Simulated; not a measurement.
The calculation used DFT PBE, scalar-relativistic, plane waves, PAW. All cells share a 420 eV cutoff and Γ-centred k meshes spaced about 0.3 Å⁻¹ or finer (0.25 for metals, 2π included). No spin polarisation.

Relaxed structures of Cs3TlN2, with energies over the first row. Coordination counts N atoms around Cs and Tl (those within 1.25 times the shortest such distance or 1.15 times the sum of covalent radii; a plus sign parts nearer from farther groups; the shortest distance is added where it is long for a bond; a slash parts the counts of unlike sites).

```
#   form                   sites  V (Å³/atom)                                         coordination  ΔE (meV/atom)
1   R-3m      Cs 9d; Tl 3a; N 6c         78.4                    Cs 8 from 5.1 Å, Tl 16 from 6.2 Å              0
2  P-6m2  Cs 1f, 2h; Tl 1b; N 2i         62.1  Cs 2+2 from 4.7 Å/3+3 from 4.2 Å, Tl 6+6 from 6.0 Å              2
3   C2/m  Cs 4f, 2a; Tl 2b; N 4i         47.5                            Cs 2+2/4, Tl 2 from 2.9 Å             15
```

A further structure, relaxed alike:

```cif
data_structure
_symmetry_space_group_name_H-M 'P6/mmm'
_symmetry_Int_Tables_number 191
_cell_length_a 9.3123
_cell_length_b 9.3123
_cell_length_c 6.9187
_cell_angle_alpha 90.000
_cell_angle_beta 90.000
_cell_angle_gamma 120.000
_cell_volume 519.60
loop_
_atom_site_label
_atom_site_type_symbol
_atom_site_symmetry_multiplicity
_atom_site_Wyckoff_symbol
_atom_site_fract_x
_atom_site_fract_y
_atom_site_fract_z
_atom_site_occupancy
Cs1 Cs 3 g 0.50000 0.00000 0.50000 1
Tl1 Tl 1 b 0.00000 0.00000 0.50000 1
N1 N 2 e 0.00000 0.00000 0.91898 1
```

Q: Place it among the others.

A: It is the highest, 123 meV/atom above row 1, with space group P6/mmm (No. 191) and 86.6 Å³/atom. Counting N atoms around Cs and Tl, this cell has Cs 4+4 from 5.5 Å, Tl 2 from 2.9 Å and row 1 has Cs 8 from 5.1 Å, Tl 16 from 6.2 Å. This cell and row 1 both hold N–N pairs as short as in free N₂ molecules. Around Cs lie 2 Tl at 4.66 Å and 4 Cs at 4.66 Å; Tl has 2 N at 2.90 Å, 2 N at 4.02 Å and 6 Cs at 4.66 Å; N has 1 N at 1.12 Å and 1 Tl at 2.90 Å.

Even the lowest cell shown lies +0.06 eV/atom against the elements' standard structures at this level. The k mesh leaves some 4 meV/atom of noise in the energy of each metallic cell. Spin–orbit coupling, which can matter for Tl, is left out. Row 1 has imaginary phonons (to 50i cm⁻¹ on its k mesh, which matters in a metal), so it may be a saddle point. Other cells relaxed within their symmetry can be saddle points. Some structure types and database cells were kept out of the candidates from the start, so a known form may be missing.

Wall-clock times, where recorded: PBE cell relaxation (4 runs, 6 atoms), 42 s to 4.7 min each on one thread; PBE phonon run, 4.7 min on 3 threads. They ran on Intel Xeon 6975P-C (Granite Rapids). Launch command of the longest: `dft run input.yaml --threads 1 --pin off --max-ram 2560MiB --backend cpu --events-out ev --progress --plain --runs-dir out`. Each time covers all that its run computed. The hosts were shared, so the times are rough. The program was a development build.
